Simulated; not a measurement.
**Trial structures of ReP3: starts and ends**

The calculation used DFT PBE, scalar-relativistic, plane waves, PAW. All cells share a 420 eV cutoff and Γ-centred k meshes spaced at most about 0.3 Å⁻¹ (about 0.25 or finer for metals, 2π included). Collinear spin in cells that started with moments and kept them past the coarse steps, no spin elsewhere.

Each guess was relaxed in cell and atoms at zero pressure, within the symmetry of its start. All energies are static (0 K, no zero-point motion). Coordination counts P atoms around Re (those within 1.25 times the shortest such distance or 1.15 times the sum of covalent radii; a plus sign parts nearer from farther groups; the shortest distance is added where it is long for a bond; a slash parts the counts of unlike sites).

```
guess    made from  start group  V start (Å³/atom)            end group  V end (Å³/atom)  coordination at the end  gap on mesh (eV)  largest moment (μB)  E over the lowest end (meV/atom)
    1  random cell        Fm-3m               19.5  Fm-3m (BiF3 (D0_3))             13.5                   Re 8+6                 0                    -                               396
    2  random cell       P6/mmm               19.7                    ?                ?                        ?                 ?                    ?                                 ?
    3   GaAg3 type        P-6m2               16.4                P-6m2             14.4                     Re 6                 0                    -                                93
    4    Ce3Y type        P-6m2               19.2                P-6m2             13.9                     Re 6                 0                    -                                 0
    5  random cell       P6/mmm               20.1               P6/mmm             27.4       Re 6/12 from 3.5 Å                 0                  1.9                              1261
```

Guess 2 as it starts:

```yaml
crystal:
  lattice:
    - [3.63515, 0.00000, 0.00000]
    - [-1.81758, 3.14813, 0.00000]
    - [0.00000, 0.00000, 6.90095]
  atoms:
    - { symbol: Re, position: [0.00000, 0.00000, 0.50000] }
    - { symbol: P, position: [0.50000, 0.00000, 0.50000] }
    - { symbol: P, position: [0.00000, 0.50000, 0.50000] }
    - { symbol: P, position: [0.50000, 0.50000, 0.50000] }
```

Question: Predict the end of this guess and its energy over the lowest end.

Answer: It ends in space group P6/mmm (No. 191), with a = 5.210 Å, c = 2.473 Å, 14.5 Å³/atom and no gap; its coordination is Re 6, without spin. It lies 0.44 eV/atom over the lowest end, above guess 1 and below guess 5. Counting P atoms around Re, this end and the lowest (guess 4) both have Re 6. The lowest (guess 4) holds P–P nets (shortest 2.44 Å); in this end the shortest P–P distance is 2.47 Å, near bonding range too.

Space group P6/mmm (No. 191). a = 5.210 Å, b = 5.210 Å, c = 2.473 Å, α = 90.00°, β = 90.00°, γ = 120.00°
| atom | site | symmetry | x | y | z |
| --- | --- | --- | --- | --- | --- |
| Re | 1b | 6/mmm | 0.0000 | 0.0000 | 0.5000 |
| P | 3g | mmm | 0.5000 | 0.0000 | 0.5000 |

Energies over the elements count from the elements' standard structures at the same level, with no fitted energy shifts. The references include black phosphorus.

Question: Is the lowest end bound against the elements?

Answer: No: its formation energy is +0.04 eV/atom. The separate elements lie lower, so it is unstable against them.

Spin–orbit coupling, which can matter for Re, is left out. The reference form of P is held partly by dispersion forces, which this level lacks. The magnetic state reached may not be the lowest. Cells relaxed within their symmetry can be saddle points. A lower structure may well exist outside this small set. Some types were kept out of the candidates beforehand, so the set may lack a known form.

Timing: 5 of the runs behind this (PBE cell relaxation; inputs of 4 to 8 atoms) took 23 s to 6.6 min of wall time each (median 1.8 min), on one thread of Arm Neoverse V1. Launch command: `dft run input.yaml --threads 1 --pin off --max-ram 2560MiB --backend cpu --events-out ev --progress --plain --runs-dir out`. The hosts were shared, so the times are rough. The program was a development build.
